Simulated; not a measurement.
## Stability checks on a candidate for CuSe

The cell was reached from a generator's guess, though it ends in a space group that the Crystallography Open Database lists for this formula.

Computed with DFT PBE, scalar-relativistic, plane waves, PAW. The final run on the 4-atom cell used 420 eV, a Γ-centred 12×12×10 mesh, 0.10 eV smearing and no spin polarisation.

```yaml
crystal:
  lattice:
    - [3.86743, 0.00000, 0.00000]
    - [-1.93372, 3.34929, 0.00000]
    - [0.00000, 0.00000, 5.31077]
  atoms:
    - { symbol: Cu, position: [0.00000, 0.00000, 0.00000] }
    - { symbol: Cu, position: [0.00000, 0.00000, 0.50000] }
    - { symbol: Se, position: [0.33333, 0.66667, 0.75000] }
    - { symbol: Se, position: [0.66667, 0.33333, 0.25000] }
```

The zero of energy is the elements' standard structures at the same level; no fitted shifts are applied.

Task: These tests were run: energy against the elements; phonons on a 2×2×1 q mesh. What do they show?

Result:

| test | result |
| --- | --- |
| energy against the elements | −0.05 eV/atom |
| phonons on a 2×2×1 q mesh | no imaginary mode on the mesh, but the interpolation dips to 23i cm⁻¹ between its points |

It fails none of these tests outright. Whether a mixture of other phases lies lower isn't tested here. Undecided within the accuracy: phonons on a 2×2×1 q mesh.

No Hubbard U is applied to the 3d shell of Cu. The reference form of Se is held partly by dispersion forces, which this level lacks. The run for the phonons used a 12×12×10 k mesh and Fermi–Dirac smearing of 0.15 eV.

Wall times, where recorded: PBE single point (3 runs, 4 atoms), 3.2 to 14 s each; PBE cell relaxation (4 atoms), 39 s; PBE phonon run, 40 min. They ran on one thread of Arm Neoverse V1. Launch command: `dft run input.yaml --threads 1 --pin off --max-ram 3072MiB --backend cpu --events-out ev --progress --plain --runs-dir out`. Each time covers all that its run computed. The hosts were shared, and the program was a development build.
